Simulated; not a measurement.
**Calculated with an electronic-structure code: BrCl, settings compared**

The input file (plane waves):

```yaml
crystal:
  lattice:
    - [-13.867047, 0.0, 0.0]
    - [0.0, -3.488863, 2.695799]
    - [0.0, 3.488863, 2.695799]
  atoms:
    - { symbol: Br, position: [0.83814, 0.94333, 0.05667] }
    - { symbol: Br, position: [0.16186, 0.05667, 0.94333] }
    - { symbol: Br, position: [0.66186, 0.44333, 0.55667] }
    - { symbol: Br, position: [0.33814, 0.55667, 0.44333] }
    - { symbol: Cl, position: [0.9532, 0.1903, 0.4087] }
    - { symbol: Cl, position: [0.0468, 0.4087, 0.1903] }
    - { symbol: Cl, position: [0.5468, 0.6903, 0.9087] }
    - { symbol: Cl, position: [0.4532, 0.9087, 0.6903] }
  symmetry: { tolerance: 0.0003 }
kpoints:
  mp_grid: { grid: [2, 4, 4], shift: [0, 0, 0] }
magnetization:
  spin_polarized: false
scf:
  occupations: { method: gaussian, width: 0.0266 }
hamiltonian:
  pseudopotentials: { kind: paw }
  xc: pbe
basis:
  ecutwfc: 420
output:
  forces: true
  stress: true
  eigenvalues: true
```

The command:

```bash
dft run input.yaml --threads 1 --pin off --max-ram 2560MiB --backend cpu --events-out ev --progress --plain --runs-dir out
```

Origin of the cell: a known structure type with other elements, at an estimated volume, so it need not be a known compound.

Output of this run (shortened):

```
Pseudopotentials: kind: paw
Pseudopotential: Br, paw, valence charge 7, recommended cutoff 420 eV (normal), Br.paw
Pseudopotential: Cl, paw, valence charge 7, recommended cutoff 420 eV (normal), Cl.paw
Functional definition: PBE
  exchange = pbe_x(kappa = kappa, mu = beta*pi^2/3)
  correlation = pbe_c(beta = beta)
Crystal: 8 atoms, lattice volume = 260.847 Å³
Basis set: ecut = 420 eV, 5105 PW (Γ), exchange–correlation on 192×60×60 points (8 copies of the dense FFT grid, shifted against one another)
Bands: 36, of which v1, the nominal top of the filled ones, is band 28 counted from 1 (27 counted from 0)
Symmetry: 4 space group operations
Space group: Aea2 (ITA 41), of the structure as read, at distance tolerance 1.9e-3 Å
k-points: 14 of 32 (time reversal used)
[… 4 lines left out …]
Initial density: superposition of atomic densities (neutral atoms: chi_scale 0, normalization atom), corrected by the library's trained network
Functional: x = pbe(κ = 0.804, μ = 0.219515), c = pbe(β = 0.066725)
SCF iter   1: F=—  HF=-15444.473231 eV  Δρ=8.67e-3  dr2=1.42e-1
SCF iter   2: F=—  HF=-15444.480656 eV  Δρ=7.88e-3  dr2=1.18e-1  defer=40
SCF iter   3: F=—  HF=-15444.454597 eV  Δρ=1.90e-3  dr2=1.89e-2  defer=40
SCF iter   4: F=—  HF=-15444.453640 eV  Δρ=1.17e-3  dr2=8.43e-3  defer=40
SCF iter   5: F=—  HF=-15444.452954 eV  Δρ=7.36e-4  dr2=3.66e-3  defer=40
SCF iter   6: F=—  HF=-15444.452448 eV  Δρ=3.96e-4  dr2=8.47e-4  defer=40
SCF iter   7: F=—  HF=-15444.452407 eV  Δρ=1.84e-4  dr2=1.42e-4  defer=40
SCF iter   8: F=—  HF=-15444.452396 eV  Δρ=5.71e-5  dr2=1.16e-5  defer=40
SCF iter   9: F=—  HF=-15444.452459 eV  Δρ=1.95e-5  dr2=1.29e-6  defer=40
SCF iter  10: F=—  HF=-15444.452460 eV  Δρ=6.43e-6  dr2=1.38e-7  defer=40
SCF iter  11: F=-15444.452460 eV  HF=-15444.452460 eV  Δρ=1.83e-6  dr2=1.12e-8
SCF 1 converged in 11 iterations: F = -15444.452460 eV  dr2 = 1.12e-8
SCF converged after 11 iterations
Free energy (F): -15444.452460 eV
Harris-Foulkes:  -15444.452460 eV  (|F-HF|=1.27e-10)
Internal energy: -15444.443214 eV  (E = F + TS)
E sigma→0 (E₀):  -15444.447837 eV
Entropy (-TS):   -0.009245 eV (-1.156 meV/atom)
Fermi energy:    2.319400 eV
--- Per-component energies (eV) ---
  E_band       = -279.180367
  E_kinetic    = 1177.784203
  E_local      = -2382.258608  (includes V_loc(G=0)·N_el)
  E_nonlocal   = 397.909838
  E_hartree    = 726.757705
  E_xc         = -1479.920403
  E_vxc        = -893.706378  (∫ρ·V_xc dr)
  E_paw        = -11622.518142  (= ΣΔE_a)
  E_vpaw       = -32.423680  (= ΣTr[D̂ρ^β])
  E_aug_tail   = 0.000374  (compensation charges beyond the density's cutoff)
  E_ewald      = -2262.198181
  E_smearing   = -0.009245  (= −TS)
  Σ components = -15444.452460   (vs F -15444.452460, Δ=0.00e0)
--- Forces (eV/Å), atoms counted from 1 ---
  atom   1  Br     1.870591     0.237309    -1.125973
  atom   2  Br    -1.870591    -0.237309    -1.125973
  atom   3  Br    -1.870591     0.237309    -1.125973
  atom   4  Br     1.870591    -0.237309    -1.125973
  atom   5  Cl     1.555082     2.156901     1.125978
  atom   6  Cl    -1.555082    -2.156901     1.125978
  atom   7  Cl    -1.555082     2.156901     1.125978
  atom   8  Cl     1.555082    -2.156901     1.125978
  max |Σ_I F_I| component: 1.83e-5 eV/Å
--- Stress (GPa, compression-positive) ---
       12.616792       0.000000       0.000000
        0.000000       4.662597       0.000000
        0.000000       0.000000       4.453498
  P = ⅓ Tr σ = 7.2443 GPa (72.443 kbar)
```

The same input was run again with these changes:

1. `accuracy` default → medium
2. `scf.occupations.method` gaussian → fermi_dirac; `scf.occupations.width` 0.0266 → 0.01; `basis.xc_grid` default → 1; `hamiltonian.dispersion` default → d4
3. `scf.mixing.preconditioner` default → none
4. `crystal.lattice` scaled; `scf.max_iter` default → 100

| run | end | SCF iterations | P (GPa) | max force component (eV/Å) | gap on mesh (eV) | moment (μB) | ΔE(σ→0) (meV/atom) |
| --- | --- | --- | --- | --- | --- | --- | --- |
| base | converged | 11 | 7.24 | 2.157 | none | – | 0 |
| 1 | converged | 11 | 7.24 | 2.157 | none | – | 0.00 |
| 2 | converged | 11 | 6.18 | 2.170 | none | – | – |
| 3 | converged | 8 | 7.24 | 2.157 | none | – | 0.00 |
| 4 | converged | 43 | -0.19 | 0.328 | none | – | – |

Energies are compared only where functional, datasets, charge and starting cell are the same.

Not properties of the system: run 4 (a lattice typed in bohr).

Caveats of the base run: no spin, though holes on the anions or broken bonds may carry moments; the k mesh is coarse if the cell is a metal.

Time of the base run: 12 s of wall time on 1 CPU thread(s) of a shared host, from the program's own first density.
